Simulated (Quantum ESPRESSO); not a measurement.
# Si/GaP(110) interfaces: a series in the in-plane cubic lattice constant, part 4 of 10

Wanted: a table for Si/GaP(110) interfaces against the in-plane cubic lattice constant, and what can be fitted to it.

Quantum ESPRESSO 7.5; plane-wave DFT, PBE, GBRV ultrasoft pseudopotentials.

So far. Step 5 (Variable-cell relaxation, 5.43 Å):  The last row is no step: it is a fresh SCF in the final cell with a new plane-wave basis, +0 meV from the row before.

### Step 6. Self-consistent run, 5.43 Å

File m0.bulk.in:

```
&control
  prefix = 'm0.bulk'
  outdir = './out'
  pseudo_dir = './pseudo'
  calculation = 'scf'
  tprnfor = .true.
/
&system
  ibrav = 0
  nat = 4
  ntyp = 2
  ecutwfc = 40
  ecutrho = 200
  occupations = 'smearing'
  smearing = 'fd'
  degauss = 0.002
  nbnd = 28
/
&electrons
  conv_thr = 1e-09
  mixing_beta = 0.4
  electron_maxstep = 120
/
ATOMIC_SPECIES
  Ga  69.7230  ga_pbe_v1.4.uspp.F.UPF
  P   30.9738  p_pbe_v1.5.uspp.F.UPF
CELL_PARAMETERS angstrom
  5.43000000000000 0.00000000000000 0.00000000000000
  0.00000000000000 3.83958982200000 0.00000000000000
  0.00000000000000 0.00000000000000 3.92593629700000
ATOMIC_POSITIONS crystal
  Ga  -0.001553199000 0.000000000000 0.000000000000
  P   0.251553272100 0.500000000000 0.000000000000
  Ga  0.498446688500 0.500000000000 0.500000000000
  P   0.751553238400 0.000000000000 0.500000000000
K_POINTS automatic
  6 8 8 0 0 0
```

Started as:

```sh
> OMP_NUM_THREADS=1 mpirun -n 4 pw.x -nk 4 -in m0.bulk.in > m0.bulk.out
```

The program printed:

```text
[banner, memory and clock lines left out]
Program PWSCF v.7.5 starts
[citation notice left out]

[...]
Message from routine setup:
[...]
bravais-lattice index     =            0
     lattice parameter (alat)  =      10.2612  a.u.
     unit-cell volume          =     552.3629 (a.u.)^3
     number of atoms/cell      =            4
     number of atomic types    =            2
     number of electrons       =        48.00
     number of Kohn-Sham states=           28
     kinetic-energy cutoff     =      40.0000  Ry
     charge density cutoff     =     200.0000  Ry
     scf convergence threshold =      1.0E-09
     mixing beta               =       0.4000
     number of iterations used =            8  plain     mixing
     Exchange-correlation=  SLA  PW   PBX  PBC
                           (   1   4   3   4   0   0   0)

[...]
PseudoPot. # 1 for Ga read from file:
     ./pseudo/ga_pbe_v1.4.uspp.F.UPF
     Pseudo is Ultrasoft + core correction, Zval = 19.0
     Generated by new atomic code, or converted to UPF format
     Using radial grid of  871 points,  6 beta functions with:
                l(1) =   0
                l(2) =   0
                l(3) =   1
                l(4) =   1
                l(5) =   2
                l(6) =   2
     Q(r) pseudized with  8 coefficients,  rinner =    1.250   1.250   1.250
                                                       1.250   1.250

     PseudoPot. # 2 for P  read from file:
     ./pseudo/p_pbe_v1.5.uspp.F.UPF
     Pseudo is Ultrasoft + core correction, Zval =  5.0
     Generated by new atomic code, or converted to UPF format
     Using radial grid of  903 points,  6 beta functions with:
                l(1) =   0
                l(2) =   0
                l(3) =   1
                l(4) =   1
                l(5) =   2
                l(6) =   2
     Q(r) pseudized with  8 coefficients,  rinner =    1.300   1.300   1.300
                                                       1.300   1.300

     atomic species   valence    mass     pseudopotential
     Ga               19.00    69.72300     Ga( 1.00)
     P                 5.00    30.97380     P ( 1.00)

      4 Sym. Ops. (no inversion) found

[...]
number of k points=   100  Fermi-Dirac smearing, width (Ry)=  0.0020

     Number of k-points >= 100: set verbosity='high' to print them.

     Dense  grid:    26423 G-vectors     FFT dimensions: (  48,  36,  36)

     Smooth grid:    18897 G-vectors     FFT dimensions: (  45,  30,  30)

     Check: negative core charge=   -0.000001

     Initial potential from superposition of free atoms

     starting charge      45.9997, renormalised to      48.0000
     Starting wfcs are   32 randomized atomic wfcs

     per-process dynamical memory:    51.4 Mb

     Self-consistent Calculation

     iteration #  1     ecut=    40.00 Ry     beta= 0.40
     Davidson diagonalization with overlap
     ethr =  1.00E-02,  avg # of iterations =  3.3

     total energy              =    -856.18388852 Ry
     estimated scf accuracy    <      13.98758555 Ry

     iteration #  2     ecut=    40.00 Ry     beta= 0.40
[...]
total energy              =    -861.72223026 Ry
     estimated scf accuracy    <       1.77218637 Ry

     iteration #  3     ecut=    40.00 Ry     beta= 0.40
[...]
total energy              =    -861.77868075 Ry
     estimated scf accuracy    <       0.19543446 Ry

     iteration #  4     ecut=    40.00 Ry     beta= 0.40
[...]
total energy              =    -861.83834834 Ry
     estimated scf accuracy    <       0.01015130 Ry

     iteration #  5     ecut=    40.00 Ry     beta= 0.40
[...]
total energy              =    -861.84094866 Ry
     estimated scf accuracy    <       0.00045118 Ry

     iteration #  6     ecut=    40.00 Ry     beta= 0.40
[...]
c_bands:  1 eigenvalues not converged
     c_bands:  1 eigenvalues not converged
[...]
total energy              =    -861.84112158 Ry
     estimated scf accuracy    <       0.00038893 Ry

     iteration #  7     ecut=    40.00 Ry     beta= 0.40
[...]
total energy              =    -861.84122051 Ry
     estimated scf accuracy    <       0.00000191 Ry

     iteration #  8     ecut=    40.00 Ry     beta= 0.40
[...]
total energy              =    -861.84122164 Ry
     estimated scf accuracy    <       0.00000491 Ry

     iteration #  9     ecut=    40.00 Ry     beta= 0.40
[...]
total energy              =    -861.84122291 Ry
     estimated scf accuracy    <       0.00000002 Ry

     iteration # 10     ecut=    40.00 Ry     beta= 0.40
[...]
total energy              =    -861.84122293 Ry
     estimated scf accuracy    <       0.00000001 Ry

     iteration # 11     ecut=    40.00 Ry     beta= 0.40
[...]
End of self-consistent calculation

     Number of k-points >= 100: set verbosity='high' to print the bands.

     the Fermi energy is     8.5209 ev

!    total energy              =    -861.84122294 Ry
     estimated scf accuracy    <          2.9E-10 Ry
     smearing contrib. (-TS)   =      -0.00000000 Ry
     internal energy E=F+TS    =    -861.84122294 Ry

     The total energy is F=E-TS. E is the sum of the following terms:
     one-electron contribution =    -795.24308543 Ry
     hartree contribution      =     414.26325694 Ry
     xc contribution           =    -108.99051237 Ry
     ewald contribution        =    -371.87088209 Ry

     convergence has been achieved in  11 iterations

     Forces acting on atoms (cartesian axes, Ry/au):

     atom    1 type  1   force =    -0.00003244    0.00000000    0.00000000
     atom    2 type  2   force =     0.00003218    0.00000000    0.00000000
     atom    3 type  1   force =    -0.00003214    0.00000000    0.00000000
     atom    4 type  2   force =     0.00003239    0.00000000    0.00000000

     Total force =     0.000065     Total SCF correction =     0.000011
     SCF correction compared to forces is large: reduce conv_thr to get better values

[...]
```

The job ended after 66 s (4 MPI ranks of Arm Neoverse N1, shared host; peak memory 0.41 GiB).

Read from the output:

* free energy: -11725.9472 eV
* Fermi energy: 8.521 eV
* valence top, on the run's zero: 7.642 eV
* conduction bottom, on the run's zero: 9.085 eV
* gap by band count: 1.443 eV

### Step 7. Electrostatic potential, 5.43 Å

File m0.bulk.pot.in:

```
&inputpp
  prefix = 'm0.bulk'
  outdir = './out'
  filplot = 'm0.bulk.pot.dat'
  plot_num = 11
/
```

Started as:

```sh
> OMP_NUM_THREADS=1 mpirun -n 4 pp.x -in m0.bulk.pot.in > m0.bulk.pot.out
```

The program printed:

```text
[banner, memory and clock lines left out]
Program POST-PROC v.7.5 starts

          URL

     ./out/m0.bulk.save/

     IMPORTANT: XC functional enforced from input :
     Exchange-correlation= PBE
                           (   1   4   3   4   0   0   0)
     Any further DFT definition will be discarded
     Please, verify this is what you really want

     Check: negative core charge=   -0.000001

     Calling punch_plot, plot_num =  11
     Writing data to file  m0.bulk.pot.dat
     Message from routine chdens:
     namelist plot not found or invalid, exiting
```

It took 1.1 s on 4 MPI ranks; peak memory 0.09 GiB.

Electrostatic potential energy of an electron; zero at the highest filled level of the SCF mesh. Table of potential energy, planar mean by z:

```csv
z (Å),"potential energy, planar mean (eV)"
0.00,-9.64
0.22,-8.44
0.33,-7.08
0.55,-3.56
0.76,-0.730
0.87,-0.0330
1.09,-0.0330
1.31,-1.93
1.42,-3.56
1.64,-7.08
1.85,-9.33
1.96,-9.64
2.18,-8.44
2.40,-5.38
2.51,-3.56
2.73,-0.730
2.94,0.187
3.05,-0.0330
3.27,-1.93
3.49,-5.38
3.60,-7.08
3.82,-9.33
```

(Continued in part 5 of 10.)

[Logs are printed without paths, hosts, clocks, repeated set-up lines and the standing remarks that a program may print on its own settings, such as how far it seeks lower states.]

[Hosts, paths, dates, database ids (printed as entryN), source tags and the programs' standing remarks are cut or masked in the printed files.]

[Maps of the electrostatic potential energy from the unnamed code leave out the sawtooth potential of an applied field or a dipole correction, so their vacuum need not be flat; planar profiles and work functions include it.]
